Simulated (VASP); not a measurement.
The system is ZrH.

```
Zr H
1.0
     2.59017    0.00000    0.00000
    -1.29509    2.24315    0.00000
     0.00000    0.00000    5.09800
Zr H
1 1
Direct
  0.00000 0.00000 0.00000
  0.33333 0.66667 0.50000
```

The cell was built by a generator and needn't be a form met in nature.

```yaml
Program: VASP 6.6.1
Task: relaxation of cell and atoms
Functional: PBE
Potentials_or_basis: VASP PAW PBE potentials, release 64 (Zr_sv, H)
Cutoff: 520 eV
k_mesh: 9 × 9 × 4
Occupations: gaussian, width 0.15 eV
Spin: no spin polarisation
```

At the start: pressure 16.8 GPa; volume 14.81 Å³/atom.

Problem. How do energy, volume and symmetry change on relaxing?

Solution. Over 12 steps the energy falls by 1629.6 meV/atom and the volume is 12.42 Å³/atom (-16.1 %); space group P-6m2 (No. 187, to 0.05 Å).

Step by step:
```tsv
step	energy change (eV)	largest force (eV/Å)	pressure (GPa)	volume (Å³)
1	0.0000	0.0000	16.76	29.62
2	-1.7371	0.0000	-9.99	35.62
3	-1.7782	0.0000	-12.03	36.30
4	-2.4656	0.0000	-9.31	30.71
5	-3.1597	0.0000	12.95	22.23
6	-3.1741	0.0000	-1.49	25.31
7	-3.2417	0.0000	2.87	23.94
8	-3.2420	0.0000	4.54	23.70
9	-3.2343	0.0000	1.54	24.16
10	-3.2531	0.0000	2.95	23.90
11	-3.2529	0.0000	3.09	23.92
12	-3.2592	0.0000	-0.48	24.84
```

Final structure:
```xyz
2
Lattice="3.1288 0.0000 0.0000 -1.5644 2.7096 0.0000 0.0000 0.0000 2.9300" Properties=species:S:1:pos:R:3 pbc="T T T"
Zr    0.0000    0.0000    0.0000
H     0.0000    1.8064    1.4650
```

Caveat: the volume moved by over 15 % at a fixed basis, so the end points are rough.

Run time: the PBE cell relaxation behind this (2 atoms in its input) took 23 s on one MPI rank of Intel Xeon 6975P-C (Granite Rapids). Launch command: `mpirun -np 1 vasp_std > vasp.out`. The host was shared with other jobs.
